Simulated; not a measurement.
Start of a relaxation of Mg3BeTe4:

```xyz
8
Lattice="5.9747 0.0000 0.0000 0.0000 5.9747 0.0000 0.0000 0.0000 5.9747" Properties=species:S:1:pos:R:3 pbc="T T T"
Mg    2.9873    0.0000    0.0000
Mg    0.0000    0.0000    2.9873
Mg    0.0000    2.9873    0.0000
Be    0.0000    0.0000    0.0000
Te    1.4941    1.4941    1.4941
Te    4.4806    4.4806    1.4941
Te    4.4806    1.4941    4.4806
Te    1.4941    4.4806    4.4806
```

Level of theory: DFT PBE, scalar-relativistic, plane waves, PAW. Cutoff 420 eV, Gaussian smearing, Γ-centred meshes. Cell and atoms relax first on a coarse mesh, the cell is then made exact in the group found at 0.06 to 0.08 Å, and last on a converged mesh; the steps can't lower the symmetry of their start. No spin polarisation.

A guess keeps its type if space group and coordination stay and the shape of the cell changes little (axis ratios within about 15 %, angles within 6°); the volume may change.

Q: Does this structure survive the relaxation?

A: It keeps its type. The symmetry stays P-43m (No. 215). The volume per atom grows by 36.1 %, from 26.7 to 36.3 Å³. The shortest distance goes from 2.59 Å (Be–Te and Mg–Te) to 2.59 Å (Be–Te). Counting neighbours within 15 % of an atom's shortest distance, the start has Be 4, Mg 4, Te 4 and the end Be 4, Mg 4, Te 4.

Energies over the elements count from the elements' standard structures at the same level, with no fitted energy shifts.

Q: At what energy does it end?

A: −0.663 eV/atom.

The last run used a 4×4×4 mesh for its 8-atom cell and Gaussian smearing of 0.02 eV. These runs have no spin–orbit coupling, which can matter for Te. The reference form of Te is held partly by dispersion forces, which this level lacks. A structure relaxed within its symmetry needn't be a true minimum. Another cell of the same search, in Pmn2_1, lies 64 meV/atom lower, so this cell isn't the stable form at this level.

Timing: 3 of the runs behind this (PBE cell relaxation; inputs of 8 to 16 atoms) took 14 s to 5.8 min of wall time each, on one thread of Intel Xeon 6975P-C (Granite Rapids). Launch command: `dft run input.yaml --threads 1 --pin off --max-ram 2560MiB --backend cpu --events-out ev --progress --plain --runs-dir out`. The hosts were shared, and the program was a development build.
